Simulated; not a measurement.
CsH (rocksalt), relaxed with r2SCAN in a PAW code. Space group Fm-3m (No. 225), cubic; a = 6.379 Å in the conventional setting, 32.44 Å³ an atom. Cs has 6 H at 3.19 Å; H has 6 Cs at 3.19 Å.

The axes x, y and z are those of this cell:
```
Cs H
1.0
     0.00000    3.18927    3.18927
     3.18927    0.00000    3.18927
     3.18927    3.18927    0.00000
Cs H
1 1
Direct
  0.00000 0.00000 0.00000
  0.50000 0.50000 0.50000
```

Unstrained: PBE gives a direct gap of 2.332 eV at L. The r2SCAN gap is direct at L: 2.682 eV. HSE06 gives a direct gap of 3.261 eV at L. Meshes: PBE 8×8×8, r2SCAN 8×8×8, HSE06 6×6×6. Strains are changes of length per length, and xy shears are angles. After each strain the atoms were relaxed again with r2SCAN within the symmetry that the strain leaves, so tilts or polar shifts that break it weren't tested; points keep the names that they have in the unstrained zone. No spin polarisation and no zero-point or thermal motion.

Problem. Apply isotropic -1.0 % on every length. How far does the gap move, against the unstrained cell?

Solution. PBE: the gap goes from 2.332 to 2.297 eV (-0.035 eV). r2SCAN: the gap goes from 2.682 to 2.647 eV (-0.035 eV). HSE06: the gap goes from 3.261 to 3.230 eV (-0.031 eV). The r2SCAN energy rises by 0.9 meV an atom.

Problem. One strain changed the r2SCAN stress by xx +0.43, yy +0.43, zz 0.00 GPa (compression positive) and the gap by -0.033 eV (PBE), -0.033 eV (r2SCAN), -0.030 eV (HSE06). Which kind of strain was it, and roughly how large?

Solution. Epitaxial -1.5 % in the xy plane, free normal strain +0.27 %. The pattern of the stress gives the kind; the size needs the stiffness, so it is an estimate.

Problem. Apply epitaxial -2.0 % in the plane normal to [111], free normal strain +1.62 %. How far does the gap move, against the unstrained cell?

Solution. PBE: the gap goes from 2.332 to 2.281 eV (-0.051 eV); it turns from direct (L) to indirect (L → L [(1/2, 1/2, 1/2)]); the L points, equivalent before, split by 23 meV, and the valence top lies at those like (0, 0, 1/2); the L points, equivalent before, split by 23 meV, and the conduction bottom lies at those like (1/2, 1/2, 1/2); least and direct gap lie within 0.04 eV, so its kind isn't settled. r2SCAN: the gap goes from 2.682 to 2.647 eV (-0.035 eV); the edges move from L to L → L [(1/2, 1/2, 1/2)]; the L points, equivalent before, split by 23 meV, and the valence top lies at those like (0, 0, 1/2); least and direct gap lie within 0.04 eV, so its kind isn't settled. HSE06: the gap goes from 3.261 to 3.216 eV (-0.045 eV); it turns from direct (L) to indirect (L → L [(1/2, 1/2, 1/2)]); the L points, equivalent before, split by 26 meV, and the valence top lies at those like (0, 0, 1/2); the L points, equivalent before, split by 19 meV, and the conduction bottom lies at those like (1/2, 1/2, 1/2); least and direct gap lie within 0.04 eV, so its kind isn't settled. The r2SCAN energy rises by 1.4 meV an atom.

Problem. Estimate what uniaxial +1.5 % along x, other directions held does to the gap.

Solution. PBE: the gap goes from 2.332 to 2.346 eV (+0.014 eV). r2SCAN: the gap goes from 2.682 to 2.697 eV (+0.015 eV). HSE06: the gap goes from 3.261 to 3.273 eV (+0.012 eV). The r2SCAN energy rises by 0.5 meV an atom.

Problem. Apply xy shear, engineering strain (angle) -5.0 %. How far does the gap move, against the unstrained cell?

Solution. PBE: the gap goes from 2.332 to 2.306 eV (-0.026 eV); it turns from direct (L) to indirect (L → L [(0, 1/2, 0)]); the L points, equivalent before, split by 26 meV, and the valence top lies at those like (1/2, 1/2, 1/2); the L points, equivalent before, split by 25 meV, and the conduction bottom lies at those like (0, 1/2, 0); least and direct gap lie within 0.04 eV, so its kind isn't settled. r2SCAN: the gap goes from 2.682 to 2.667 eV (-0.015 eV); the edges move from L to L → L [(0, 1/2, 0)]; the L points, equivalent before, split by 26 meV, and the valence top lies at those like (1/2, 1/2, 1/2); least and direct gap lie within 0.04 eV, so its kind isn't settled. HSE06: the gap goes from 3.261 to 3.235 eV (-0.026 eV); it turns from direct (L) to indirect (L → L [(0, 1/2, 0)]); the L points, equivalent before, split by 29 meV, and the valence top lies at those like (1/2, 1/2, 1/2); the L points, equivalent before, split by 21 meV, and the conduction bottom lies at those like (0, 1/2, 0); least and direct gap lie within 0.04 eV, so its kind isn't settled. The r2SCAN energy rises by 1.2 meV an atom.

The runs are scalar-relativistic, without spin-orbit coupling.

The meshes of the hybrids are coarse, so their gaps aren't converged to the digits shown.

Wall time of the runs with 2 atoms in the input: PBE single point (6 runs), 1.5 to 4 s each; r2SCAN single point (6 runs), 4.4 to 11 s each; HSE06 single point (6 runs), 97 s to 2.8 min each. They ran on 2 threads of Arm Neoverse N1. Launch command: `dft run input.yaml --threads 2 --pin off --max-ram 2211MiB --backend cpu --events-out ev --progress --plain --runs-dir out`. The times give a sense of scale, and aren't a controlled comparison. The hosts were shared, so the times are rough. The program was a development build.
